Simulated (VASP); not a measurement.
A run of VASP 6.6.1:

File INCAR:

```
SYSTEM = BAs
PREC = Accurate ; ENCUT = 520
EDIFF = 1E-7 ; ISMEAR = -1
SIGMA = 0.08 ; LREAL = .False.
LASPH = .True. ; NELM = 100
ALGO = Normal ; ISIF = 2
LWAVE = .False. ; LCHARG = .False.
GGA = PE ; NBANDS = 16
```

File KPOINTS:

```
regular mesh
0
Gamma
  11 11 6
  0 0 0
```

File POSCAR:

```
BAs
1.0
    3.3841909236      0.0000000000      0.0000000000
   -1.6920954618      2.9307953111      0.0000000000
    0.0000000000      0.0000000000      5.6003689927
B As
2 2
Direct
    0.3333333333      0.6666666667      0.0008426627
    0.6666666667      0.3333333333      0.5008426627
    0.3333333333      0.6666666667      0.3751573373
    0.6666666667      0.3333333333      0.8751573373
```

Potentials or basis: VASP PAW PBE potentials, release 64 (B, As).

Command:

```console
$ cat potpaw_PBE.64/B/POTCAR potpaw_PBE.64/As/POTCAR > POTCAR
$ mpirun -np 1 vasp_std > vasp.out
```

Hardware: 1 thread of Intel(R) Xeon(R) 6975P-C (Granite Rapids), with other jobs on the host.

How long does it take, and how much memory?

Wall time 25 s on 1 thread of Intel(R) Xeon(R) 6975P-C (Granite Rapids) (shared host), peak memory 0.2 GiB. Counts: scf iterations 15, k points 64.
